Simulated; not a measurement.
Ti started on an Al site in zincblende AlN, 64 atoms, charge −1

All numbers come from an electronic-structure code (PAW, plane waves, no spin–orbit coupling) at the single k point (¼, ¼, ¼) without its symmetry partners. The atoms were relaxed with PBEsol in a fixed cell; other functionals are single points on those atoms unless said otherwise. The valence top and gap of the host come from its small cell on a dense mesh, with the band extrema sought between the mesh points, lined up by the mean potential, PBEsol gap 3.19 eV, r²SCAN gap 3.94 eV. The charge correction uses an assumed dielectric constant of 8.5.

Cell: a = 8.755 Å, b = 8.755 Å, c = 8.755 Å, α = 90.00°, β = 90.00°, γ = 90.00°.

Nearest atoms after relaxation, from the placed atom (for vacancies from the middle of the vacant sites): N at 1.94 Å, N at 1.94 Å, N at 2.04 Å, N at 2.04 Å, Al at 3.01 Å, Al at 3.02 Å, Al at 3.02 Å, Al at 3.02 Å.

Chemical potentials μ are those of reference phases of the elements at zero temperature by the same functional (the usual solids, diamond for C, grey Sn, and the molecules H2, N2, O2, F2, Cl2, Br2 and S8).

| functional | E(defect) − E(host) − Σ nμ + q·E_VBM (eV) | monopole (eV) | alignment (eV) | formation energy at E_F = VBM (eV) | moment (μB) | wall time, shared host |
| --- | --- | --- | --- | --- | --- | --- |
| PBEsol | 5.30 | 0.27 | -0.22 | 5.35 | 2.0 | 27 s on NVIDIA H100 (relaxation) |

Estimate the formation energy and moment that r²SCAN gives on these atoms.

5.97 eV at E_F = VBM (5.89 eV before the monopole term 0.27 eV and the alignment -0.19 eV), moment 2.0 μB.

How does the monopole term follow by hand for this cubic cell?

q²·α·e²/(4πε₀)/(2εL) with the Madelung constant α = 2.837 and e²/4πε₀ = 14.40 eV·Å: 1 × 2.837 × 14.40 / (2 × 8.5 × 8.755) = 0.27 eV.

r²SCAN one-electron levels near the gap (the ten most localised at most), from the host's valence top, not corrected for the charge's images:

| level (eV) | spin | filling | atoms sharing it | element of the atom with most weight |
| --- | --- | --- | --- | --- |
| -0.30 | down | 1.00 | 28.4 | spread |
| -0.30 | up | 1.00 | 36.2 | spread |
| -0.29 | down | 1.00 | 36.2 | spread |
| -0.27 | down | 1.00 | 30.4 | spread |
| -0.18 | up | 1.00 | 39.5 | spread |
| -0.18 | up | 1.00 | 40.4 | spread |
| -0.16 | down | 1.00 | 41.0 | spread |
| -0.15 | down | 1.00 | 38.0 | spread |
| 3.71 | up | 1.00 | 5.7 | Ti |
| 3.82 | up | 1.00 | 8.8 | Ti |

The charge may sit partly in a band of the host, at the cell's one k point and not at the band edge; then the formation energy is too high and the charge correction doesn't apply as it stands.

All elements are taken at their own reference at once; growth conditions shift these energies, within the limits that competing phases set.

One k point and a cell of this size can leave errors of several tenths of an eV in such numbers.
